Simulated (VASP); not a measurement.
Runs of VASP 6.6.1 on MoSe2. The structure is cubic, space group Fm-3m (No. 225). The conventional cell has a = 6.303 Å, b = 6.303 Å, c = 6.303 Å, α = 90.00°, β = 90.00°, γ = 90.00°. Mo (site symmetry m-3m) has 8 Se at 2.73 Å as nearest neighbours. Around Se (site symmetry -43m) lie 4 Mo at 2.73 Å. Measurements of this composition are mostly on another form, of space group No. 194.

```tsv
share of exact exchange	gap on the mesh (eV)	pressure (GPa)
0.1	none	-7.0
0.25	none	(b)
0.15	none	-7.9
0.05	none	-6.1
0.2	none	(a)
```

Alike in all rows: task single point; level HSE(alpha, omega); potentials or basis VASP PAW PBE potentials, release 64 (Mo_sv, Se); no spin polarisation; cell as given; k mesh 4 × 4 × 4; cutoff (eV) 520; smearing fermi-dirac 0.05 eV; the mesh is coarse, so values aren't converged.

Fill in the values left out.

(a) -8.7; (b) -9.5.

Caveats: all runs use coarse meshes; the PAW data sets were made with another functional, which shifts forces and pressure a little.

A k mesh can miss the band edges, and the runs leave out spin-orbit coupling on Mo, Se.

A gap of «none» marks a metal or a gap under the smearing width.

Run times: 5 timed runs behind this (HSE(alpha single point; inputs of 3 atoms) took 6.4 to 8.2 min of wall time each (median 6.9 min), on one MPI rank of Intel Xeon Platinum 8488C (Sapphire Rapids). Launch command: `mpirun -np 1 vasp_std > vasp.out`. The hosts were shared with other jobs, which can slow a run.
